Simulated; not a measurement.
Computed with DFT PBE, scalar-relativistic, plane waves, PAW. Several structures of Ta2SiN2 were relaxed, and the powder pattern of one of them was computed from 10° to 70° in 2θ (λ = 1.5406 Å; lines under 1 % are left out).

Cu Kα1 powder pattern (kinematic, no thermal factors).
```tsv
2θ (°)	relative intensity
13.59	10
27.38	24
29.77	20
32.86	100
40.89	33
41.59	9
51.98	22
52.84	26
54.83	2
56.51	2
60.53	17
61.84	3
63.64	16
65.18	12
68.90	7
69.40	12
```

Question: Which structure gives it?
A.

```
Ta Si N
1.0
     3.46221    0.00000    0.00000
    -1.73110    2.99836    0.00000
     0.00000    0.00000    6.50883
Ta Si N
2 1 2
Direct
  0.33333 0.66667 0.29132
  0.66667 0.33333 0.70868
  0.00000 0.00000 0.00000
  0.33333 0.66667 0.62699
  0.66667 0.33333 0.37301
```

B.

```
Ta Si N
1.0
     0.00000    2.07915    7.42512
     2.05916    0.00000    7.42512
     2.05916    2.07915    0.00000
Ta Si N
2 1 2
Direct
  0.67792 0.67792 0.32208
  0.32208 0.32208 0.67792
  0.00000 0.00000 0.00000
  0.06654 0.06654 0.43346
  0.43346 0.43346 0.06654
```

C.

```
Ta Si N
1.0
    -1.75225    1.75225    5.43349
     1.75225   -1.75225    5.43349
     1.75225    1.75225   -5.43349
Ta Si N
2 1 2
Direct
  0.64774 0.64774 0.00000
  0.35226 0.35226 0.00000
  0.00000 0.00000 0.00000
  0.75000 0.25000 0.50000
  0.25000 0.75000 0.50000
```

D.

```
Ta Si N
1.0
     3.48199    0.00000    0.00000
    -1.74100    3.01549    0.00000
     0.00000    0.00000   12.77580
Ta Si N
4 2 4
Direct
  0.33333 0.66667 0.89327
  0.66667 0.33333 0.39327
  0.33333 0.66667 0.60673
  0.66667 0.33333 0.10673
  0.00000 0.00000 0.25000
  0.00000 0.00000 0.75000
  0.33333 0.66667 0.06509
  0.66667 0.33333 0.56509
  0.33333 0.66667 0.43491
  0.66667 0.33333 0.93491
```

Answer: A. Its strongest line, at 2θ = 32.86°, has d = λ/(2 sin θ) = 2.723 Å and is the (1 0 1) reflection of the conventional P-3m1 cell with a = 3.462 Å, c = 6.509 Å. The others have their strongest lines at 35.6° (B); 35.6° (C); 36.5° (D).

The cells needn't be stable.
